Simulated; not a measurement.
The calculation used an electronic-structure code, DFT PBE, scalar-relativistic, plane waves, PAW. Settings: cutoff 420 eV, Γ-centred meshes spaced at most about 0.3 Å⁻¹, and about 0.25 Å⁻¹ or finer for metals (2π included), Gaussian smearing. Spin is collinear in cells that carry moments; the others ran without spin or lost their moments.

Temperature and zero-point effects are left out.

Two relaxed structures of TiSn₅:

A. (no moments)

```
Ti Sn
1.0
     5.30066    0.00000    0.00000
     0.00000    5.30066    0.00000
     0.00000    0.00000   10.52148
Ti Sn
1 5
Cartesian
  2.6503 2.6503 0.0000
  2.6503 0.0000 0.0000
  0.0000 2.6503 0.0000
  2.6503 2.6503 2.5743
  2.6503 2.6503 7.9471
  2.6503 2.6503 5.2607
```

B. (parallel moments up to 1.8 μB)

```
Ti Sn
1.0
     0.00000    4.34265    4.34265
     4.34265    0.00000    4.34265
     4.34265    4.34265    0.00000
Ti Sn
1 5
Direct
  0.00000 0.00000 0.00000
  0.75000 0.75000 0.75000
  0.37460 0.37460 0.87620
  0.37460 0.87620 0.37460
  0.87620 0.37460 0.37460
  0.37460 0.37460 0.37460
```

Question: Which would you expect to be lower, and how large is the difference?

Answer: B is lower, by 192 meV/atom. A has space group P4/mmm (No. 123), 49.3 Å³/atom and no gap on its mesh; B has space group F-43m (No. 216), 27.3 Å³/atom and no gap. Counting all near atoms (those within 1.25 times the shortest distance at each site; a plus sign parts nearer from farther groups; a slash parts the counts of unlike sites), A has Ti 6, Sn 2 and B has Ti 16, Sn 6+6/16. Their magnetic states differ too, which can make part of the margin. The denser one is the lower, and pressure would at first widen the difference. Even the lower one lies +0.36 eV/atom against the reference forms of the elements (uncorrected), so neither is stable at this level. In A, Ti is surrounded by 6 Sn at 2.57–2.65 Å; Sn on a site of symmetry mmm has 2 Ti at 2.65 Å; around Sn on a site of symmetry 4mm lie 1 Ti at 2.57 Å and 1 Sn at 2.69 Å; 1 more site not described. In B, Ti is surrounded by 16 Sn at 3.60–3.76 Å; Sn on a site of symmetry -43m has 12 Sn at 3.60 Å and 4 Ti at 3.76 Å; around Sn on a site of symmetry 3m lie 6 Sn at 3.06–3.08 Å, 3 Ti at 3.60 Å and 3 Sn at 3.60 Å. Both come from invented guesses. The lowest form computed isn't among them: it has space group R-3m (No. 166), 26.4 Å³/atom and lies 178 meV/atom below the best shown.

Another magnetic order may lie lower. Cells relaxed within their symmetry can be saddle points. Some candidate types were left out of the draw beforehand, so a known form may be missing.
